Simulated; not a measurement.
Method: DFT PBE, scalar-relativistic, plane waves, PAW. Settings: cutoff 420 eV, Γ-centred meshes spaced at most about 0.3 Å⁻¹, and about 0.25 Å⁻¹ or finer for metals (2π included), Gaussian smearing. No spin polarisation.

Each guess is relaxed in cell and atoms at zero pressure, on a coarse mesh first where it starts far from rest and then on a converged one. The steps can't lower the symmetry of the start, but it can rise. Energies are static (0 K, no zero-point motion).

Two unrelaxed guesses for ZnCd₃SO:

A.

```xyz
6
Lattice="4.0687 0.0000 0.0000 0.0000 4.0687 0.0000 0.0000 0.0000 8.2778" Properties=species:S:1:pos:R:3 pbc="T T T"
Zn    2.0344    2.0344    0.0000
Cd    2.0344    2.0344    2.2273
Cd    2.0344    2.0344    6.0505
Cd    0.0000    0.0000    0.0000
S     2.0344    2.0344    4.1389
O     0.0000    0.0000    4.1389
```

B.

```xyz
6
Lattice="4.2192 0.0000 0.0000 -2.1096 3.6540 0.0000 0.0000 0.0000 7.5491" Properties=species:S:1:pos:R:3 pbc="T T T"
Zn    0.0000    0.0000    6.5077
Cd    0.0000    0.0000    0.9732
Cd    0.0000    2.4360    2.0362
Cd    2.1096    1.2180    2.0362
S     0.0000    0.0000    4.1903
O     0.0000    0.0000    2.4455
```

**Question.** Where do they end, and which end is lower?

**Answer.** B ends lower, by 213 meV/atom. A: P4/mmm at 22.8 Å³/atom → P4/mmm at 22.2 Å³/atom; B: P6mm at 19.4 Å³/atom → P6mm at 33.5 Å³/atom. Counting O or S atoms around Cd and Zn (for each partner element, those within 1.25 times its shortest distance or 1.15 times the sum of covalent radii, where it is the nearest in units of that sum or under 1.3; a plus sign parts groups by distance over the sum of covalent radii; the shortest distance is added where it exceeds 1.18 times the sum of covalent radii; a slash parts the counts of unlike sites), the end of A has Zn 2+8 from 5.1 Å, Cd 1/8 from 5.7 Å and the end of B has Zn 1, Cd 1/3 from 3.6 Å. End of A. Conventional cell: a = 3.600 Å, c = 10.282 Å. Zn has 6 Cd at 2.55–2.67 Å; Cd on a site of symmetry 4mm is surrounded by 1 S at 2.47 Å and 1 Zn at 2.67 Å; around S lie 2 Cd at 2.47 Å and 4 O at 2.55 Å; around O lie 4 S at 2.55 Å (long against covalent radii, as for large ions); 1 more site not described. End of B. Conventional cell: a = 5.099 Å, c = 8.934 Å. Around Zn lie 1 S at 2.31 Å and 1 Cd at 2.64 Å; around Cd on a site of symmetry 6mm lie 1 O at 2.38 Å, 1 Zn at 2.64 Å and 6 Cd at 2.97 Å; S is surrounded by 1 O at 1.59 Å and 1 Zn at 2.31 Å; around O lie 1 S at 1.59 Å and 1 Cd at 2.38 Å; 1 more site not described.

Ends held by symmetry can be saddle points. Neither end is the lowest form computed: that has space group P4/mmm (No. 123) and lies 183 meV/atom below the better end. Even the lowest of the cells shown lies +0.24 eV/atom against the elements. Some types were kept out of the candidates beforehand, so the set may lack a known form.
